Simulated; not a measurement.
**Relaxing nickel (simple cubic)**

Level of theory: DFT, revPBE, plane waves (420 eV) with PAW, scalar-relativistic. (PAW data from PBE, frozen cores regenerated.)

k-point mesh 14×14×14, Fermi-Dirac smearing 0.05 eV, starting moments 0.80 μB. Cell and atoms relax.

Starting structure:

```yaml
crystal:
  lattice:
    - [2.2775907947, 0.0, 0.0]
    - [0.0, 2.2775907947, 0.0]
    - [0.0, 0.0, 2.2775907947]
  atoms:
    - { symbol: Ni, position: [0.0, 0.0, 0.0], spin: 0.8 }
hamiltonian:
  xc: revpbe
  pseudopotentials:
    kind: paw
    paw:
      Ni: "pseudopotentials/Ni.paw"
basis:
  ecutwfc: 420
  fft_grid_basis: typed
kpoints:
  mp_grid: { grid: [14, 14, 14], shift: [0, 0, 0] }
magnetization:
  spin_polarized: true
scf:
  occupations: { method: fermi_dirac, width: 0.05 }
relax:
  max_steps: 60
  f_tol: 0.01
  cell: {}
output:
  write_density: true
  write_potential: true
  elf: true
  volumetric_format: npy
```

**Question.** What cell does the relaxation end in?

**Answer.** Pm-3m (spin ignored) with a = 2.347 Å; 12.93 Å³ per atom against 11.81 at the start (9.4 %).

**Question.** How much energy does the relaxation gain?

**Answer.** 46.6 meV per atom.

Path of the relaxation (the plane waves are chosen anew near the end, which can shift the energy a little):

| step | E − E(final) (meV/atom) | V (Å³/atom) | P (GPa) | max force (eV/Å) |
| --- | --- | --- | --- | --- |
| 0 | 46.60 | 11.815 | 14.72 | 0.000 |
| 1 | 13.93 | 12.299 | 7.38 | 0.000 |
| 2 | 0.72 | 12.827 | 1.06 | 0.000 |
| 3 | 0.43 | 12.935 | -0.03 | 0.000 |
| 4 | 0.00 | 12.935 | -0.06 | 0.000 |
| 5 | 0.00 | 12.929 | 0.00 | 0.000 |
| 6 | 0.00 | 12.929 | 0.00 | 0.000 |

**Question.** Which magnetic state does it end in?

**Answer.** ferromagnetic, net 0.55 μB per atom; moments 0.57 μB.

Cost: the revPBE relaxation behind this took 16 s (wall time) on 2 threads of Arm Neoverse V1. The host was shared, so the time is rough. The program was a development build.
